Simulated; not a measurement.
Below is a relaxed structure of TiGaC6N6. The cell was found from a structure generator's guess, not taken from experiment.

Level of theory: DFT PBE, scalar-relativistic, plane waves, PAW. Cutoff 420 eV, Γ-centred mesh, Gaussian smearing, collinear spin.

```cif
data_structure
_symmetry_space_group_name_H-M 'P 1'
_symmetry_Int_Tables_number 1
_cell_length_a 7.6194
_cell_length_b 7.6194
_cell_length_c 7.6194
_cell_angle_alpha 60.000
_cell_angle_beta 60.000
_cell_angle_gamma 60.000
_cell_volume 312.78
loop_
_atom_site_label
_atom_site_type_symbol
_atom_site_fract_x
_atom_site_fract_y
_atom_site_fract_z
_atom_site_occupancy
Ti1 Ti 0.00000 0.00000 0.00000 1
Ga1 Ga 0.50000 0.50000 0.50000 1
C1 C 0.79710 0.20290 0.20290 1
C2 C 0.20290 0.79710 0.20290 1
C3 C 0.20290 0.20290 0.79710 1
C4 C 0.20290 0.79710 0.79710 1
C5 C 0.79710 0.20290 0.79710 1
C6 C 0.79710 0.79710 0.20290 1
N1 N 0.68889 0.31111 0.31111 1
N2 N 0.31111 0.68889 0.31111 1
N3 N 0.31111 0.31111 0.68889 1
N4 N 0.31111 0.68889 0.68889 1
N5 N 0.68889 0.31111 0.68889 1
N6 N 0.68889 0.68889 0.31111 1
```

The zero of energy is the elements' standard structures at the same level (N₂ as a molecule); no fitted shifts are applied.

(1) What space group does it have?

(2) How far does it lie from the elements in energy?

(3) Is it a metal?

(4) Which magnetic moments does it keep?

(5) From what recipe could a structure generator have reached it?

## Answers

(1) Fm-3m (No. 225). Conventional cell: a = 10.775 Å. Ti is surrounded by 6 C at 2.19 Å; around Ga lie 6 N at 2.04 Å; around C lie 1 N at 1.17 Å and 1 Ti at 2.19 Å; N is surrounded by 1 C at 1.17 Å and 1 Ga at 2.04 Å.

(2) +0.27 eV/atom. It can't be a ground state, since the elements alone are lower.

(3) Yes, bands cross the Fermi level on the 6×6×6 mesh.

(4) 0.07 μB per atom net, the space between the atoms included; by site: Ti 0.6 μB.

(5) One such recipe: cyanide-bridged rock-salt net of two metals, 0 guest cations a cell (Fm-3m, No. 225). Other recipes can lead to the same cell.

The last run used collinear spin, a 6×6×6 mesh for its 14-atom cell and Gaussian smearing of 0.10 eV. In such compounds of Ti a zero gap at this level may well be an artefact, since no Hubbard U is applied. The reference form of C is held partly by dispersion forces, which this level lacks. Another magnetic order may lie lower. Symmetry constrained the relaxation, so the result can be a saddle point.

Wall times with 14 atoms in the input, where recorded: PBE single point, 9.8 s; PBE cell relaxation (2 runs), 46 to 58 s each. They ran on one thread of AMD EPYC 9R45 (Zen 5). Launch command: `dft run input.yaml --threads 1 --pin off --max-ram 2560MiB --backend cpu --events-out ev --progress --plain --runs-dir out`. This isn't a like-for-like benchmark. The hosts were shared, and the program was a development build.
